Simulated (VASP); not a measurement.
Li2SbP:

```xyz
4
Lattice="3.1744 0.0000 0.0000 -1.5872 2.7491 0.0000 0.0000 0.0000 7.6602" Properties=species:S:1:pos:R:3 pbc="T T T"
Li    0.0000    0.0000    5.3399
Li    0.0000    0.0000    2.3203
Sb    1.5872    0.9164    0.0000
P     1.5872    0.9164    3.8301
```

The cell was built by a generator and needn't be a form met in nature.

- Program: VASP 6.6.1
- Task: relaxation of cell and atoms
- Functional: PBE
- Potentials or basis: VASP PAW PBE potentials, release 64 (Li_sv, Sb, P)
- Cutoff: 600 eV
- k mesh: 10 × 10 × 4
- Occupations: gaussian, width 0.05 eV
- Spin: no spin polarisation

At the start: pressure 6.8 GPa; volume 16.71 Å³/atom.

**Question.** How do energy, volume and symmetry change on relaxing?

**Answer.** Over 15 steps the energy falls by 93.3 meV/atom and the volume is 18.51 Å³/atom (+10.8 %); space group P-6m2 (No. 187, to 0.05 Å).

Step by step:
```
step  energy change (eV)  largest force (eV/Å)  pressure (GPa)  volume (Å³)
   1              0.0000                0.6316            6.83        66.85
   2             -0.2344                0.3171            0.74        73.96
   3             -0.2491                0.1743           -2.28        79.43
   4             -0.2572                0.2191           -1.33        77.46
   5             -0.3236                0.1914           -1.31        76.99
   6             -0.3270                0.0105           -0.37        75.17
   7             -0.3613                0.0843           -1.00        76.23
   8             -0.3621                0.0794           -0.99        76.14
   9             -0.3625                0.0737           -0.98        76.05
  10             -0.3692                0.0952            0.07        74.19
  11             -0.3692                0.0964            0.10        74.13
  12             -0.3705                0.0788            0.08        74.11
  13             -0.3727                0.0255            0.02        74.03
  14             -0.3729                0.0094            0.01        74.01
  15             -0.3731                0.0032           -0.04        74.04
```

Final structure:
```xyz
4
Lattice="3.1407 0.0000 0.0000 -1.5703 2.7199 0.0000 0.0000 0.0000 8.6675" Properties=species:S:1:pos:R:3 pbc="T T T"
Li    0.0000    0.0000    6.1862
Li    3.1407    0.0000    2.4813
Sb    1.5703    0.9066    0.0000
P     1.5703    0.9066    4.3337
```

Caveat: the cutoff is under 1.25 times the usual one of these potentials, so pressure, stress and relaxed cells hold a basis-set (Pulay) error.

Run time: the PBE cell relaxation behind this (4 atoms in its input) needed 3.9 min on one MPI rank of AMD EPYC 9R45 (Zen 5). Command: `mpirun -np 1 vasp_std > vasp.out`. The host was shared with other jobs, which can slow a run.
